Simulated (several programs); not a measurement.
**What each method gives for GaP (honeycomb monolayer)**

A free-standing honeycomb monolayer of GaP, relaxed with r2SCAN in the unnamed code, was computed with several methods. The sheet's in-plane cell has a = 3.869 Å, b = 3.869 Å (γ = 120.0°), and its outermost atoms lie 0.27 Å apart along the normal. Ga is surrounded by 3 P at 2.25 Å; P is surrounded by 3 Ga at 2.25 Å. These are computed values for a spin-unpolarised cell that may be hypothetical; none is a measurement.

```
Ga P
1.0
     3.86905    0.00000    0.00000
    -1.93452    3.35069    0.00000
     0.00000    0.00000   24.60000
Ga P
1 1
Direct
  0.33333 0.66667 0.32780
  0.66667 0.33333 0.33886
```
The sheet repeats along a and b alone.

Gaps and times are for a single point on this cell. Times are rough, from shared hosts (AMD EPYC 7R13 Processor; Intel Xeon Platinum 8259CL CPU @ 2.50GHz; NVIDIA H100 80GB HBM3), and each method has its own mesh and cell size. PM6 (MOPAC), PM7 (MOPAC), GFN1-xTB (tblite), GFN2-xTB (tblite) treat a cluster of cells at its zone centre, which samples few k points: where these miss a band edge, the gap comes out too large for that reason alone. Gaps from k meshes are read at a limited set of points (mesh, symmetry points, PBE's band edges), so each method's own least gap may be somewhat smaller. xTB and the PM methods were fitted mostly to molecules, and can miss a solid's gap by electronvolts. Minimal bases can be far off for gaps. Times of the plane-wave ladder aren't listed, since it ran on unlike processors and cards. GLLB-SC's gap includes the derivative discontinuity. d marks a direct gap, i an indirect one (no mark: not told apart), a dash a value that wasn't computed or didn't pass its checks.

```json
{"method": "PM7 (MOPAC)", "kind": "semi-empirical", "gap (eV)": "5.36", "atoms computed": "cluster", "processor time": "–"}
{"method": "PM6 (MOPAC)", "kind": "semi-empirical", "gap (eV)": "5.01", "atoms computed": "cluster", "processor time": "–"}
{"method": "GFN1-xTB (tblite)", "kind": "tight binding", "gap (eV)": "0.87", "atoms computed": "cluster", "processor time": "–"}
{"method": "GFN2-xTB (tblite)", "kind": "tight binding", "gap (eV)": "0.67", "atoms computed": "cluster", "processor time": "–"}
{"method": "light PBE (260 eV and a coarse mesh)", "kind": "light plane-wave", "gap (eV)": "1.72 i", "atoms computed": "2", "processor time": "3.6 s"}
{"method": "PBE+SOC", "kind": "semilocal", "gap (eV)": "1.68 i", "atoms computed": "2", "processor time": "–"}
{"method": "PBE/single zeta (GPAW)", "kind": "small basis", "gap (eV)": "1.24 i", "atoms computed": "2", "processor time": "–"}
{"method": "LDA", "kind": "semilocal", "gap (eV)": "1.48 i", "atoms computed": "2", "processor time": "–"}
{"method": "PBE", "kind": "semilocal", "gap (eV)": "1.69 i", "atoms computed": "2", "processor time": "–"}
{"method": "LC-ωPBE", "kind": "hybrid", "gap (eV)": "7.67 i", "atoms computed": "2", "processor time": "–"}
{"method": "PBE0", "kind": "hybrid", "gap (eV)": "3.36 i", "atoms computed": "2", "processor time": "–"}
{"method": "HSE06+SOC", "kind": "hybrid", "gap (eV)": "2.68 i", "atoms computed": "2", "processor time": "–"}
{"method": "HSE06", "kind": "hybrid", "gap (eV)": "2.68 i", "atoms computed": "2", "processor time": "–"}
{"method": "r2SCANh", "kind": "hybrid", "gap (eV)": "2.76 i", "atoms computed": "2", "processor time": "–"}
{"method": "GLLB-SC (GPAW)", "kind": "model potential", "gap (eV)": "3.21", "atoms computed": "2", "processor time": "–"}
{"method": "r2SCAN", "kind": "semilocal", "gap (eV)": "2.19 i", "atoms computed": "2", "processor time": "–"}
```

Against HSE06 (2.68 eV) and with closed or daggered gaps left aside, the nearest gap at the points sampled is that of HSE06+SOC (0.00 eV) and the farthest that of LC-ωPBE (+4.99 eV). HSE06 is only a yardstick of convenience, and nearness to it can be luck.

Only the rows marked +SOC include spin-orbit coupling.
